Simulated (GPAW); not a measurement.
Wanted: an ASE script for a GPAW 26.7.0 run.

- Task: single point
- Functional: r2SCAN
- Potentials or basis: GPAW PAW data sets (gpaw-data 1.2.1)
- Cutoff: 600 eV
- Basis: pw
- k mesh: 10 × 10 × 5
- Occupations: fermi-dirac, width 0.05 eV
- Spin: no spin polarisation
- Hubbard terms: Zr d U = 2 eV
- Maxiter: 150

The structure of ZrAs lies in ZrAs.xyz:

```xyz
2
Lattice="2.9485508012 0.0000000000 0.0000000000 -1.4742754006 2.5535198982 0.0000000000 0.0000000000 0.0000000000 5.8100822700" Properties=species:S:1:pos:R:3 pbc="T T T"
Zr     0.0000000000      0.0000000000      2.2579658234
As     0.0000000000      0.0000000000      5.7292327093
```

The cell was built by a generator and needn't be a form met in nature.

The input as run:

run.py

```python
from ase.dft.bandgap import bandgap
from ase.io import read, write
from ase.units import GPa
from gpaw import GPAW, PW

atoms = read('ZrAs.xyz')

calc = GPAW(mode=PW(600),
            xc='MGGA_X_R2SCAN+MGGA_C_R2SCAN',
            kpts={'size': (10, 10, 5), 'gamma': True},
            occupations={'name': 'fermi-dirac', 'width': 0.05},
            setups={'Zr': ':d,2.0'},
            nbands=19,
            convergence={'density': 1e-05, 'energy': 1e-05},
            maxiter=150,
            txt='gpaw.txt')
atoms.calc = calc
energy = atoms.get_potential_energy()
forces = atoms.get_forces()
stress = atoms.get_stress()
calc.write('gs.gpw')
write('result.traj', atoms)
print(f'Energy: {energy:.6f} eV')
print('Forces (eV/A):')
print(forces.round(4))
print('Stress (GPa):', (stress / GPa).round(3))
print('Fermi level:', round(calc.get_fermi_level(), 4), 'eV')
print(f'Gap: {bandgap(calc)[0]:.4f} eV, direct: {bandgap(calc, direct=True)[0]:.4f} eV')
```

Potentials or basis: GPAW PAW data sets (gpaw-data 1.2.1), pw.

Command:

```sh
$ OMP_NUM_THREADS=1 python run.py
```

It gave:

| Item | Value |
| --- | --- |
| Pressure | 19.0 GPa |
| Largest force | 4.996 eV/Å |
| Band gap on the k mesh | none (metal or under the smearing width) |

Caveat: the PAW data sets were made with another functional, which shifts forces and pressure a little; U without spin polarisation on a metal has little footing; the U is typed as a test and isn't derived for this compound.

It took 66 s on 1 thread of Arm Neoverse V2 (shared host), peak memory 0.3 GiB.
